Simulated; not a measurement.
**Structure optimisation: bismuth, simple cubic**

Theory: DFT, PBE, plane waves (420 eV) with PAW, scalar-relativistic.

k-point mesh 10×10×10, Fermi-Dirac smearing 0.1 eV, no spin polarisation. Cell and atoms relax.

Starting structure:

```yaml
crystal:
  lattice:
    - [3.2521762864, 0.0, 0.0]
    - [0.0, 3.2521762864, 0.0]
    - [0.0, 0.0, 3.2521762864]
  atoms:
    - { symbol: Bi, position: [0.0, 0.0, 0.0] }
hamiltonian:
  xc: pbe
  pseudopotentials:
    kind: paw
    paw:
      Bi: "pseudopotentials/Bi.paw"
basis:
  ecutwfc: 420
  fft_grid_basis: typed
kpoints:
  mp_grid: { grid: [10, 10, 10], shift: [0, 0, 0] }
magnetization:
  spin_polarized: false
scf:
  occupations: { method: fermi_dirac, width: 0.1 }
relax:
  max_steps: 60
  f_tol: 0.01
  cell: {}
```

What cell does the relaxation end in?

Pm-3m with a = 3.277 Å; 35.20 Å³ per atom against 34.40 at the start (2.3 %).

How much energy does the relaxation gain?

2.7 meV per atom.

The PBE relaxation behind this took 7.6 s on one thread (processor not recorded). The program was a development build.
